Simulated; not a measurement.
Method: DFT PBE, scalar-relativistic, plane waves, PAW. All cells share a 420 eV cutoff and Γ-centred k meshes spaced about 0.3 Å⁻¹ or finer (0.25 for metals, 2π included). No spin polarisation.

All energies are static (0 K, no zero-point motion).

Two forms of ZnCd3Se3S were relaxed alike.

A.

```xyz
8
Lattice="4.2199 0.0000 0.0000 0.0000 4.2461 0.0000 0.0000 0.0000 12.1037" Properties=species:S:1:pos:R:3 pbc="T T T"
Zn    0.0000    0.0000   11.9960
Cd    0.0000    0.0000    6.0948
Cd    2.1100    2.1231    2.8573
Cd    2.1100    2.1231    9.3274
Se    0.0000    2.1231    7.7036
Se    2.1100    0.0000    4.4680
Se    0.0000    2.1231    1.2283
S     2.1100    0.0000   10.7913
```

B.

```xyz
8
Lattice="4.2556 2.4570 3.4586 -4.2556 2.4570 3.4586 0.0000 -4.9140 3.4586" Properties=species:S:1:pos:R:3 pbc="T T T"
Zn    0.0000    0.0000   10.2921
Cd   -2.0835    1.2029    6.9482
Cd    2.0835    1.2029    6.9482
Cd    0.0000   -2.4058    6.9482
Se   -2.2339    1.2897    4.2797
Se    2.2339    1.2897    4.2797
Se    0.0000   -2.5795    4.2797
S     0.0000    0.0000    7.9036
```

Question: Which is lower in energy, and by how much?

Answer: B is lower, by 3 meV/atom. A has space group Pmm2 (No. 25), 27.1 Å³/atom and a gap of 0.64 eV on its mesh; B has space group R3m (No. 160), 27.1 Å³/atom and a gap of 0.70 eV. Counting S or Se atoms around Cd and Zn (for each partner element, those within 1.25 times its shortest distance or 1.15 times the sum of covalent radii, where it is the nearest in units of that sum or under 1.3), A and B both have Zn 4, Cd 4. Both come from trial cells of a structure search.

Kohn–Sham gaps at this level usually fall short of measured ones. With atoms moved at random, A and B came back.

Timing: of two of the runs behind this (PBE cell relaxation; inputs of 8 atoms), the shorter took 4 min of wall time and the longer 4.1 min, on one thread of Intel Xeon Platinum 8259CL (Skylake/Cascade Lake). Launch command: `dft run input.yaml --threads 1 --pin off --max-ram 2560MiB --backend cpu --events-out ev --progress --plain --runs-dir out`. The hosts were shared with other jobs. The program was a development build.
